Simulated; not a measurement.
Harmonic thermodynamics of ScAl3

Method: DFT PBE, scalar-relativistic, plane waves, PAW. Plane waves to 420 eV; Γ-centred k mesh 12×12×12; Fermi-Dirac smearing of 0.15 eV. No spin polarisation. Phonons by linear response, acoustic sum rule imposed.

Equilibrium structure at this level:
Space group Pm-3m (No. 221). a = 4.108 Å, b = 4.108 Å, c = 4.108 Å, α = 90.00°, β = 90.00°, γ = 90.00°
```csv
atom,site,symmetry,x,y,z
Sc,1a,m-3m,0.0000,0.0000,0.0000
Al,3c,4/mm.m,0.0000,0.5000,0.5000
```

The structure comes from a generated guess, relaxed at this level; another structure or a mixture of phases may lie lower. In a metal, frequencies and elastic constants depend on the k mesh and the smearing, soft modes and shear constants most. The q mesh is coarse, so values between its points are rough.

Force constants from linear response on a 2×2×2 q mesh, interpolated to a fine mesh.

(1) What is the zero-point energy per atom?

(2) How large are the vibrational entropy and heat capacity at 300 K?

(3) Tabulate them against temperature.

Answers

(1) 43.6 meV.

(2) S = 2.92 k_B and C_V = 2.69 k_B per atom, 90 % of the Dulong–Petit value.

(3)
```tsv
T (K)	F_vib (meV/atom)	S (k_B/atom)	C_V (k_B/atom)
100	42.2	0.59	1.30
200	31.5	1.89	2.36
300	10.5	2.92	2.69
400	-18.2	3.71	2.82
500	-53.0	4.35	2.88
600	-92.9	4.88	2.92
700	-136.9	5.33	2.94
800	-184.6	5.72	2.95
900	-235.4	6.07	2.96
1000	-289.1	6.39	2.97
```

Time and hardware: a run of the PBE phonon calculation behind this took 11 min of wall time on one thread of Intel Xeon Platinum 8259CL (Skylake/Cascade Lake), with a peak memory of 1.2 GiB. Command: `dft run input.yaml --threads 1 --pin off --max-ram 2560MiB --backend cpu --events-out ev --progress --plain --runs-dir out`. The host was shared with other jobs. The program was a development build.
